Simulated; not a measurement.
input.yaml

```yaml
crystal:
  lattice:
    - [0.0, 2.414868056, 2.414868056]
    - [2.414868056, 0.0, 2.414868056]
    - [2.414868056, 2.414868056, 0.0]
  atoms:
    - { symbol: Mn, position: [0.125, 0.125, 0.125] }
    - { symbol: Mn, position: [0.875, 0.875, 0.875] }
hamiltonian:
  xc: lda
  pseudopotentials:
    kind: paw
    paw:
      Mn: "pseudopotentials/Mn.paw"
basis:
  ecutwfc: 420
  fft_grid_basis: typed
kpoints:
  mp_grid: { grid: [18, 18, 18], shift: [0, 0, 0] }
magnetization:
  spin_polarized: false
scf:
  occupations: { method: fermi_dirac, width: 0.1 }
```

Output

```
Warning: the record states the generating functional pbe (its physics header spells it `PBE`), which answers neither for hamiltonian.xc's functional nor for the lda family's — results may be inconsistent (PPs are generated against a specific XC)
Engine: dft, x86_64-unknown-linux-gnu
Pseudopotentials: kind: paw
Pseudopotential: Mn, paw, valence charge 15, recommended cutoff 420 eV (normal) 
Functional definition: SPW92
  exchange = slater_x
  correlation = pw_c
Crystal: 2 atoms, lattice volume = 28.165 Å³
Basis set: ecut = 420 eV, 537 PW (Γ)
Bands: 19, of which v1, the nominal top of the filled ones, is band 15 counted from 1 (14 counted from 0)
Symmetry: 48 space group operations
Space group: Fd-3m (ITA 227), of the structure as read, at distance tolerance 3.0e-5 Å
k-points: 195 of 5832
Non-local potential: Mn, projectors of the file, l = 0: 3, l = 1: 2, l = 2: 3, l = 3: 1
PAW form: soft (Blöchl's): semilocal exchange-correlation on the pseudo side does not see the compensation charge
PAW frozen core: Mn, regenerated for the run's functional, and the local potential with it (the file was generated under x = pbe(κ = 0.804, μ = 0.2195149727645171), c = pbe(β = 0.06672455060314922))
PAW one-centre angular grid: Mn, 590 points (default); XC on 64 Gauss nodes
Initial density: superposition of atomic densities (neutral atoms: chi_scale 0, normalization atom), corrected by the library's trained network
Initial wavefunctions: pseudopotential atomic-orbital guess
Functional: x = slater, c = lda
SCF iter   1: F=—  HF=-7679.748171 eV  |F-HF|=—  |Δ(HF+E_count)|=         —  Δρ=9.25e-3  dr2=1.07e-2  ethr=1.77e-3  ⟨swp⟩=3.1  Hψ=13817  notcnv=0
SCF iter   2: F=—  HF=-7679.745777 eV  |F-HF|=—  |Δ(HF+E_count)|=   2.39e-3  Δρ=5.17e-3  dr2=5.30e-3  ethr=3.58e-5  ⟨swp⟩=2.5  Hψ=8825  notcnv=0
SCF iter   3: F=—  HF=-7679.744367 eV  |F-HF|=—  |Δ(HF+E_count)|=   1.41e-3  Δρ=1.76e-3  dr2=3.83e-4  ethr=1.77e-5  ⟨swp⟩=2.0  Hψ=4901  notcnv=0
SCF iter   4: F=—  HF=-7679.744242 eV  |F-HF|=—  |Δ(HF+E_count)|=   1.25e-4  Δρ=2.84e-4  dr2=1.67e-5  ethr=1.28e-6  ⟨swp⟩=2.9  Hψ=6828  notcnv=0
SCF iter   5: F=—  HF=-7679.744240 eV  |F-HF|=—  |Δ(HF+E_count)|=   1.95e-6  Δρ=6.82e-5  dr2=1.51e-6  ethr=5.58e-8  ⟨swp⟩=1.0  Hψ=3705  notcnv=0
SCF iter   6: F=—  HF=-7679.744240 eV  |F-HF|=—  |Δ(HF+E_count)|=   2.18e-7  Δρ=3.12e-5  dr2=1.96e-7  ethr=5.02e-9  ⟨swp⟩=2.6  Hψ=6641  notcnv=0
SCF iter   7: F=-7679.744240 eV  HF=-7679.744240 eV  |F-HF|=2.68e-9  |Δ(HF+E_count)|=   5.15e-9  Δρ=3.57e-6  dr2=2.06e-9  ethr=3.33e-10  ⟨swp⟩=2.8  Hψ=8204  notcnv=0
SCF 1 converged in 7 iterations: F = -7679.744240 eV  dr2 = 2.06e-9
SCF converged after 7 iterations
Free energy (F): -7679.744240 eV
Harris-Foulkes:  -7679.744240 eV  (|F-HF|=2.68e-9)
Internal energy: -7679.678398 eV  (E = F + TS)
E sigma→0 (E₀):  -7679.711319 eV
Entropy (-TS):   -0.065842 eV (-32.921 meV/atom)
Fermi energy:    13.979172 eV
--- Per-component energies (eV) ---
  E_band       = -485.400838
  E_kinetic    = 623.048992
  E_local      = -4229.038052  (includes V_loc(G=0)·N_el)
  E_nonlocal   = 491.436446
  E_hartree    = 1760.970563
  E_xc         = -228.379486
  E_vxc        = -293.945945  (∫ρ·V_xc dr)
  E_paw        = -2484.872002  (= ΣΔE_a)
  E_vpaw       = -598.844207  (= ΣTr[D̂ρ^β])
  E_aug_tail   = -0.000021  (compensation charges beyond the density's cutoff)
  E_ewald      = -3613.612746
  E_core_change = 0.767906  (= ΣΔE_core)
  E_smearing   = -0.065842  (= −TS)
  E_closure    = 0.000000  (closes the sum)
  Σ components = -7679.744240   (vs F -7679.744240, Δ=0.00e0)
```

Timing: the run behind this (2 atoms in its input) took 2.7 s of wall time on 2 threads (processor not recorded). The program was a development build.
